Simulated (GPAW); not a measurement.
Runs of GPAW 26.7.0 on CrTe2. It takes space group Fm-3m (No. 225, cubic). The conventional cell has a = 6.519 Å, b = 6.519 Å, c = 6.519 Å, α = 90.00°, β = 90.00°, γ = 90.00°. Cr (site symmetry m-3m) is surrounded by 8 Te at 2.82 Å. Te (site symmetry -43m) has 4 Cr at 2.82 Å as nearest neighbours. The cell comes from a database or a generator and needn't be the stable form of this composition.

```tsv
level	spin	U	fixed moment (μB)	gap on the mesh (eV)	pressure (GPa)	moment (μB)
PBE+U	collinear, ferromagnetic start	Cr d U = 3 eV	1.0	-	(a)	1.00
r2SCAN+U	collinear, zero start	Cr d U = 8 eV	0.0	-	18.8	0.00
PBE+U	collinear, ferromagnetic start	Cr d U = 2 eV	-	none	11.9	2.87
r2SCAN+U	off	Cr d U = 8 eV	-	none	18.8	-
```

Alike in all rows: task single point; potentials or basis GPAW PAW data sets (gpaw-data 1.2.1), pw; cell as given; k mesh 5 × 5 × 5; cutoff (eV) 600; smearing gaussian 0.05 eV.

Q: Fill in the values left out.

A: (a) 8.1.

Caveats: the U is typed as a test and isn't derived for this compound; the total moment is fixed, so each spin has its own Fermi level (some runs); a cell with one magnetic atom can't hold antiferromagnetic order, which such compounds often take (some runs); the PAW data sets were made with another functional, which shifts forces and pressure a little (some runs); U without spin polarisation on a metal has little footing (some runs).

A k mesh can miss the band edges, and the runs leave out spin-orbit coupling on Te.

A gap of «none» marks a metal or a gap under the smearing width.

Wall times with 3 atoms in the input: PBE+U single point (2 runs), 26 to 48 s each; r2SCAN+U single point (2 runs), 45 to 89 s each. They ran on one thread of Arm Neoverse V2. The times give a sense of scale, and aren't a controlled comparison. The hosts were shared with other jobs.
